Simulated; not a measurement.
Method: DFT PBE, scalar-relativistic, plane waves, PAW. All cells share a 420 eV cutoff and Γ-centred k meshes spaced at most about 0.3 Å⁻¹ (2π included). No spin polarisation.

All energies are static (0 K, no zero-point motion).

Two relaxed structures of Na3AlO3:

A.

Space group C2/m (No. 12). a = 5.888 Å, b = 12.788 Å, c = 5.520 Å, α = 90.00°, β = 104.86°, γ = 90.00°
```
atom  site  symmetry       x       y       z
  Na    4h         2  0.0000  0.2401  0.5000
  Na    4i         m  0.2334  0.0000  0.4707
  Na    4g         2  0.0000  0.3327  0.0000
  Al    4g         2  0.5000  0.4003  0.0000
   O    8j         1  0.2934  0.3333  0.7662
   O    4i         m  0.8574  0.0000  0.1517
```

B.

Space group P6_3/m (No. 176). a = 6.962 Å, b = 6.962 Å, c = 4.925 Å, α = 90.00°, β = 90.00°, γ = 120.00°
| atom | site | symmetry | x | y | z |
| --- | --- | --- | --- | --- | --- |
| Na | 6h | m.. | 0.6620 | 0.7496 | 0.7500 |
| Al | 2c | -6.. | 0.6667 | 0.3333 | 0.7500 |
| O | 6h | m.. | 0.4029 | 0.2965 | 0.7500 |

**Question.** Which is lower in energy, and by how much?

**Answer.** A is lower, by 134 meV/atom. A has space group C2/m (No. 12), 14.3 Å³/atom and a gap of 2.52 eV on its mesh; B has space group P6_3/m (No. 176), 14.8 Å³/atom and a gap of 2.03 eV. Counting O atoms around Al and Na (those within 1.25 times the shortest such distance or 1.15 times the sum of covalent radii; a plus sign parts nearer from farther groups; a slash parts the counts of unlike sites), A has Na 4/4+2, Al 4 and B has Na 4+1, Al 3. In A, Na on a site of symmetry 2 is surrounded by 4 O at 2.29–2.33 Å and 4 Na at 2.95–3.00 Å; Al has 4 O at 1.75–1.84 Å, 1 Al at 2.55 Å and 5 Na at 2.90–3.07 Å; O on a site of symmetry 1 is surrounded by 1 Al at 1.75 Å and 5 Na at 2.29–2.62 Å; 3 more sites not described. In B, Na has 2 O at 2.33–2.35 Å, 2 O at 2.50 Å, 1 O at 2.74 Å and 1 Al at 2.91 Å; Al is surrounded by 3 O at 1.72 Å and 3 Na at 2.91 Å; O is surrounded by 1 Al at 1.72 Å, 2 Na at 2.33–2.35 Å, 2 Na at 2.50 Å and 1 Na at 2.74 Å. Both come from invented guesses.

Kohn–Sham gaps at this level usually fall short of measured ones. Cells relaxed within their symmetry can be saddle points.
